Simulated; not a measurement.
Theory: DFT PBE, scalar-relativistic, plane waves, PAW. Settings: cutoff 420 eV, Γ-centred meshes spaced at most about 0.3 Å⁻¹, and about 0.25 Å⁻¹ or finer for metals (2π included), Gaussian smearing. No spin polarisation.

These are static total energies at zero pressure.

Question: Which of these relaxed structures of Ge5Pt is the lowest in energy?
A.

```xyz
12
Lattice="4.0680 0.0000 0.0000 -2.0340 3.5230 0.0000 0.0000 0.0000 18.4239" Properties=species:S:1:pos:R:3 pbc="T T T"
Ge    2.0340    1.1743   18.0079
Ge    2.0340    1.1743   15.5007
Ge    0.0000    2.3487    0.4160
Ge    0.0000    2.3487    2.9232
Ge    0.0000    0.0000    3.7524
Ge    0.0000    0.0000    6.2622
Ge    0.0000    0.0000   14.6715
Ge    0.0000    0.0000   12.1617
Ge    2.0340    1.1743   10.0966
Ge    0.0000    2.3487    8.3273
Pt    2.0340    1.1743    7.3673
Pt    0.0000    2.3487   11.0566
```

B.

```xyz
6
Lattice="3.3993 0.0000 0.0000 -1.6996 2.9439 0.0000 0.0000 0.0000 11.7086" Properties=species:S:1:pos:R:3 pbc="T T T"
Ge    1.6996    0.9813    9.7509
Ge    0.0000    0.0000    0.0000
Ge    1.6996    0.9813    1.9577
Ge    0.0000    0.0000    4.1738
Ge    0.0000    0.0000    7.5348
Pt    1.6996    0.9813    5.8543
```

C.

```xyz
6
Lattice="0.0000 3.8716 3.8716 3.8716 0.0000 3.8716 3.8716 3.8716 0.0000" Properties=species:S:1:pos:R:3 pbc="T T T"
Ge    4.8399    4.8399    4.8399
Ge    4.8399    2.9034    2.9034
Ge    2.9034    2.9034    4.8399
Ge    2.9034    4.8399    2.9034
Ge    1.9358    1.9358    1.9358
Pt    0.0000    0.0000    0.0000
```

Answer: A. The next of these, B, lies 262 meV/atom higher. Forms: A P-3m1; B P-6m2; C F-43m. Counting Ge atoms around Pt (those within 1.25 times the shortest such distance or 1.15 times the sum of covalent radii, 1.27 where that leaves under three; the shortest distance is added where it exceeds 1.18 times the sum of covalent radii): A has Pt 7; B has Pt 6; C has Pt 16 from 3.2 Å. A holds Ge–Ge nets (shortest 2.49 Å) (bonds between like non-metal atoms; other contacts aren't counted). All come from invented guesses.

These runs have no spin–orbit coupling, which can matter for Pt. Cells relaxed within their symmetry can be saddle points. Some candidate types were left out of the draw beforehand, so a known form may be missing.
